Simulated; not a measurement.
Migration barriers of cation vacancies in rutile crystals

Calculated with an electronic-structure code (density functional theory, PAW, plane waves); no spin–orbit coupling unless a column names it. Nudged elastic band with a climbing image, PBEsol, fixed supercells of 71 atoms, the single k point (¼, ¼, ¼) without its symmetry partners, no charge corrections. The last column is HSE06 on the PBEsol first end and highest image.

```tsv
crystal	atom that jumps	cell charge	moment (μB)	jump of the moving atom (Å)	barrier forward (eV)	barrier back (eV)	HSE06 forward (eV)
PbO2	Pb	−4	0 (no spin)	3.80	1.64	1.55	–
SiO2	Si	−4	0 (no spin)	3.12	3.24	3.24	3.24
SnO2	Sn	−4	0 (no spin)	3.62	2.76	2.75	3.19
TiO2	Ti	−4	0 (no spin)	3.41	2.32	2.29	2.49
ZnF2	Zn	−2	0 (no spin)	2.98	?	?	?
```

**Question.** Estimate the barrier for the jump of Zn in ZnF2 (cation vacancy, charge −2).

**Answer.** The run gave 0.97 eV forward and 0.97 eV back, HSE06 0.99 eV forward.

**Question.** With an assumed attempt frequency of 10¹³ per second, and taking the larger of each row's two barriers, how often does the easiest jump occur at 300 K and at 1000 K?

**Answer.** Zn in ZnF2 (q = −2), 0.97 eV: 10¹³·exp(−0.97/0.02585) ≈ 5e-04 and 10¹³·exp(−0.97/0.08617) ≈ 1e+08 per second.

Each band follows one chosen jump, which needn't be the easiest path; unequal barriers mean that the two ends are different sites or relaxed differently. The one k point singles out an axis, so ends can be distorted along it. These are migration barriers alone; diffusion also needs the defect to form.

Time and hardware: 5 timed runs behind this (PBEsol path search; inputs of 71 atoms) took 29 to 50 s of wall time each (median 46 s), on one NVIDIA GB200 GPU, with 8 threads of Arm Neoverse V2. Launch command: `dft run in.yaml --threads 8 --pin off --max-ram 118750MiB --runs-dir r --events-out ev --progress --plain --backend cuda --devices 0, --max-vram 170GiB`. The hosts were shared, and the program was a development build.
